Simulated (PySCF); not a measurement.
Runs of PySCF 2.14.0 on BNH6. The cell holds a molecule in a box, 8 atoms: a = 12.000 Å, b = 12.000 Å, c = 12.000 Å, α = 90.00°, β = 90.00°, γ = 90.00°. 

```csv
task,level,three-body dispersion term,conv_tol,grid for exchange and correlation,frozen core bands,gap on the mesh (eV)
atomic charges,B3LYP5+D3,no,1e-07 Ha,"Becke, atom-centred",-,(a)
atomic charges,CAM-B3LYP,-,1e-07 Ha,"Becke, atom-centred",-,10.66
MP2 correlation energy,HF,-,1e-08 Ha,-,2,14.96
CCSD(T) correlation energy,HF,-,1e-08 Ha,-,2,14.96
```

Alike in all rows: potentials or basis cc-pvdz (all-electron); no spin polarisation; cell as given; k mesh 1 × 1 × 1; smearing fixed.

Question: Estimate the missing entries.

Answer: (a) 7.68.

Caveats: this is a molecule in a periodic box at the Γ point, so its band gap is the HOMO-LUMO gap; the basis of atomic orbitals isn't converged, which shifts pressures, moduli and gaps; the basis is small and the box finite, so much correlation energy is missing and levels can be off by tenths of an eV (some runs).

Runs at the PBE level aren't shown here.

Run times: 4 timed runs behind this (inputs of 8 atoms) needed 6.6 to 55 s of wall time each, on 2 threads of Intel Xeon at 2.7 GHz. The hosts were shared with other jobs.
